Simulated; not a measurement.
This is a relaxation of cell and atoms with the program on AlB2Sb3, ordered on the zincblende lattice (P3m1) with 6 atoms a cell; the level of theory is PBE. It starts from a guessed cell.

```yaml
crystal:
  lattice:
    - [3.8204419353, 0.0, 0.0]
    - [-1.9102209676, 3.3085997696, 0.0]
    - [0.0, 0.0, 9.3581333333]
  atoms:
    - { symbol: B, position: [0.0, 0.0, 0.0] }
    - { symbol: B, position: [0.6666666667, 0.3333333333, 0.6666666667] }
    - { symbol: Al, position: [0.3333333333, 0.6666666667, 0.3333333333] }
    - { symbol: Sb, position: [0.6666666667, 0.3333333333, 0.9166666667] }
    - { symbol: Sb, position: [0.3333333333, 0.6666666667, 0.5833333333] }
    - { symbol: Sb, position: [0.0, 0.0, 0.25] }
kpoints:
  mp_grid: { grid: [12, 12, 4] }
hamiltonian:
  xc: pbe
scf:
  occupations: { method: fermi_dirac, width: 0.02 }
relax:
  f_tol: 0.005
  cell: {}
```

The trajectory has 10 recorded frames, each with fractional positions and then forces in eV/Å along x, y and z. The last, and any step after a large change of cell, is solved on a basis re-selected at its cell; pressure is positive in compression.

Step 1: energy 0.0 meV/atom from step 1, largest force component 4.119 eV/Å, pressure +13.80 GPa; a = 3.820 Å, b = 3.820 Å, c = 9.358 Å, α = 90.00°, β = 90.00°, γ = 120.00°
```
B  0.0000 0.0000 0.0000     0.000   0.000  -0.286
B  0.6667 0.3333 0.6667     0.000   0.000   0.374
Al 0.3333 0.6667 0.3333     0.000   0.000  -0.374
Sb 0.6667 0.3333 0.9167     0.000   0.000  -0.038
Sb 0.3333 0.6667 0.5833     0.000   0.000   4.119
Sb 0.0000 0.0000 0.2500     0.000   0.000  -3.795
```

Step 2: energy -227.3 meV/atom from step 1, largest force component 0.986 eV/Å, pressure +4.03 GPa; a = 3.916 Å, b = 3.916 Å, c = 9.532 Å, α = 90.00°, β = 90.00°, γ = 120.00°
```
B  0.0000 0.0000 0.9912     0.000   0.000  -0.210
B  0.6667 0.3333 0.6729     0.000   0.000   0.750
Al 0.3333 0.6667 0.3352     0.000   0.000   0.345
Sb 0.6667 0.3333 0.9171     0.000   0.000  -0.308
Sb 0.3333 0.6667 0.6042     0.000   0.000   0.409
Sb 0.0000 0.0000 0.2294     0.000   0.000  -0.986
```

Step 3: energy -257.3 meV/atom from step 1, largest force component 0.412 eV/Å, pressure +0.22 GPa; a = 3.889 Å, b = 3.889 Å, c = 9.981 Å, α = 90.00°, β = 90.00°, γ = 120.00°
```
B  0.0000 0.0000 0.9872     0.000   0.000  -0.173
B  0.6667 0.3333 0.6843     0.000   0.000  -0.204
Al 0.3333 0.6667 0.3416     0.000   0.000  -0.409
Sb 0.6667 0.3333 0.9130     0.000   0.000   0.194
Sb 0.3333 0.6667 0.6074     0.000   0.000   0.412
Sb 0.0000 0.0000 0.2165     0.000   0.000   0.181
```

**Question.** How does the relaxation go on, and where does it end?

**Answer.**
Step 4: energy -260.4 meV/atom from step 1, largest force component 0.191 eV/Å, pressure +0.24 GPa; a = 3.912 Å, b = 3.912 Å, c = 9.899 Å, α = 90.00°, β = 90.00°, γ = 120.00°
```
B  0.0000 0.0000 0.9865     0.000   0.000  -0.030
B  0.6667 0.3333 0.6832     0.000   0.000  -0.024
Al 0.3333 0.6667 0.3392     0.000   0.000  -0.191
Sb 0.6667 0.3333 0.9144     0.000   0.000   0.019
Sb 0.3333 0.6667 0.6086     0.000   0.000   0.170
Sb 0.0000 0.0000 0.2181     0.000   0.000   0.057
```

Step 5: energy -260.7 meV/atom from step 1, largest force component 0.102 eV/Å, pressure -0.18 GPa; a = 3.927 Å, b = 3.927 Å, c = 9.905 Å, α = 90.00°, β = 90.00°, γ = 120.00°
```
B  0.0000 0.0000 0.9862     0.000   0.000  -0.004
B  0.6667 0.3333 0.6838     0.000   0.000   0.005
Al 0.3333 0.6667 0.3368     0.000   0.000   0.073
Sb 0.6667 0.3333 0.9149     0.000   0.000  -0.001
Sb 0.3333 0.6667 0.6104     0.000   0.000  -0.102
Sb 0.0000 0.0000 0.2179     0.000   0.000   0.029
```

Step 6: energy -260.9 meV/atom from step 1, largest force component 0.012 eV/Å, pressure +0.01 GPa; a = 3.922 Å, b = 3.922 Å, c = 9.895 Å, α = 90.00°, β = 90.00°, γ = 120.00°
```
B  0.0000 0.0000 0.9863     0.000   0.000   0.007
B  0.6667 0.3333 0.6835     0.000   0.000   0.000
Al 0.3333 0.6667 0.3375     0.000   0.000   0.005
Sb 0.6667 0.3333 0.9148     0.000   0.000   0.000
Sb 0.3333 0.6667 0.6096     0.000   0.000   0.001
Sb 0.0000 0.0000 0.2184     0.000   0.000  -0.012
```

Step 7: energy -260.9 meV/atom from step 1, largest force component 0.002 eV/Å, pressure 0.00 GPa; a = 3.923 Å, b = 3.923 Å, c = 9.895 Å, α = 90.00°, β = 90.00°, γ = 120.00°
```
B  0.0000 0.0000 0.9863     0.000   0.000   0.001
B  0.6667 0.3333 0.6835     0.000   0.000   0.000
Al 0.3333 0.6667 0.3375     0.000   0.000   0.000
Sb 0.6667 0.3333 0.9148     0.000   0.000  -0.002
Sb 0.3333 0.6667 0.6096     0.000   0.000   0.000
Sb 0.0000 0.0000 0.2184     0.000   0.000   0.001
```

Step 8: energy -262.2 meV/atom from step 1, largest force component 0.002 eV/Å, pressure +0.04 GPa; a = 3.923 Å, b = 3.923 Å, c = 9.895 Å, α = 90.00°, β = 90.00°, γ = 120.00°
```
B  0.0000 0.0000 0.9863     0.000   0.000   0.002
B  0.6667 0.3333 0.6835     0.000   0.000   0.000
Al 0.3333 0.6667 0.3375     0.000   0.000  -0.001
Sb 0.6667 0.3333 0.9148     0.000   0.000  -0.002
Sb 0.3333 0.6667 0.6096     0.000   0.000   0.001
Sb 0.0000 0.0000 0.2184     0.000   0.000   0.001
```

Step 9: energy -262.2 meV/atom from step 1, largest force component 0.001 eV/Å, pressure 0.00 GPa; a = 3.923 Å, b = 3.923 Å, c = 9.898 Å, α = 90.00°, β = 90.00°, γ = 120.00°
```
B  0.0000 0.0000 0.9863     0.000   0.000   0.001
B  0.6667 0.3333 0.6835     0.000   0.000  -0.001
Al 0.3333 0.6667 0.3375     0.000   0.000  -0.001
Sb 0.6667 0.3333 0.9147     0.000   0.000   0.000
Sb 0.3333 0.6667 0.6096     0.000   0.000   0.000
Sb 0.0000 0.0000 0.2183     0.000   0.000   0.001
```

Step 10: energy -262.2 meV/atom from step 1, largest force component 0.001 eV/Å, pressure 0.00 GPa; a = 3.923 Å, b = 3.923 Å, c = 9.898 Å, α = 90.00°, β = 90.00°, γ = 120.00°
```
B  0.0000 0.0000 0.9863     0.000   0.000   0.001
B  0.6667 0.3333 0.6835     0.000   0.000  -0.001
Al 0.3333 0.6667 0.3375     0.000   0.000  -0.001
Sb 0.6667 0.3333 0.9147     0.000   0.000   0.000
Sb 0.3333 0.6667 0.6096     0.000   0.000   0.000
Sb 0.0000 0.0000 0.2183     0.000   0.000   0.001
```

In 8 steps the volume changed by +11.5 %; between the first SCF and the last, each on a basis chosen for its cell, the energy fell by 262 meV an atom. At the end: it is trigonal, P3m1 (No. 156); conventional cell a = 3.923 Å, c = 9.898 Å, 21.99 Å³ an atom. Around B lie 4 Sb at 2.30–2.37 Å; around B lie 4 Sb at 2.29–2.38 Å; around Al lie 4 Sb at 2.55–2.69 Å; around Sb lie 4 B at 2.29–2.37 Å; around Sb lie 3 B at 2.38 Å and 1 Al at 2.69 Å; around Sb lie 1 B at 2.30 Å and 3 Al at 2.55 Å.

Run as `dft run input.yaml --threads 4 --pin off --max-ram 6451MiB --backend cpu --events-out ev --progress --plain --runs-dir out`. Wall time 86 s on 4 threads of AMD EPYC (Zen 3) (shared host); peak host memory 0.6 GiB.

Note: simulated data, non-magnetic, for a generated structure that need not be the stable one.
